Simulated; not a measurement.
BeI2 in the 3R-MoS2 structure (r2SCAN+rVV10 geometry), in the program:

Space group R3m:H (No. 160). a = 3.785 Å, b = 3.785 Å, c = 21.010 Å, α = 90.00°, β = 90.00°, γ = 120.00°
```json
{"atom": "Be", "site": "3a", "symmetry": "3m", "x": "0.0000", "y": "0.0000", "z": "0.0000"}
{"atom": "I", "site": "3a", "symmetry": "3m", "x": "0.3333", "y": "0.6667", "z": "0.0808"}
{"atom": "I", "site": "3a", "symmetry": "3m", "x": "0.0000", "y": "0.0000", "z": "0.2525"}
```

G0W0@PBE with 326 empty bands, a screening cutoff of 140 eV and a 4×4×4 mesh (PAW, contour deformation) gives 2.396 eV over the mesh points, from a PBE gap of 1.375 eV; it sums over 344 bands with 343 plane waves in the screening and a wave cutoff of 420 eV. No extrapolation in bands, cutoff or mesh was made for G0W0. The cell comes from a prototype generator: it can be a known phase or a hypothetical one. Spin polarisation is off.

**Question.** Estimate the gap with empty bands 600, screening cutoff 210 eV.

**Answer.** 2.469 eV (+0.073 eV), from a Kohn-Sham gap of 1.375 eV.

**Question.** Another run gave a Kohn-Sham gap of 1.349 eV and a G0W0 gap of 2.317 eV, summing over 344 bands with 343 plane waves in the screening and a wave cutoff of 420 eV. What was changed?

**Answer.** Starting point LDA. The Kohn-Sham gap has moved while bands and screening basis stay.

**Question.** Another run gave a Kohn-Sham gap of 1.375 eV and a G0W0 gap of 2.238 eV, summing over 159 bands with 143 plane waves in the screening and a wave cutoff of 420 eV. What was changed?

**Answer.** Empty bands 141, screening cutoff 80 eV. The counts of bands and plane waves show that both rose or fell; the cutoff follows only within a few eV.

No spin-orbit coupling is included; it can move band edges with weight on the heavy atoms by tenths of an eV.

Run times: 4 timed runs behind this (inputs of 3 atoms) took 79 s to 25 min of wall time each, on 2 threads of Arm Neoverse V2. Launch command: `dft run input.yaml --threads 2 --pin off --max-ram 3686MiB --backend cpu --events-out ev --progress --plain --runs-dir out`. The hosts were shared, and the program was a development build.
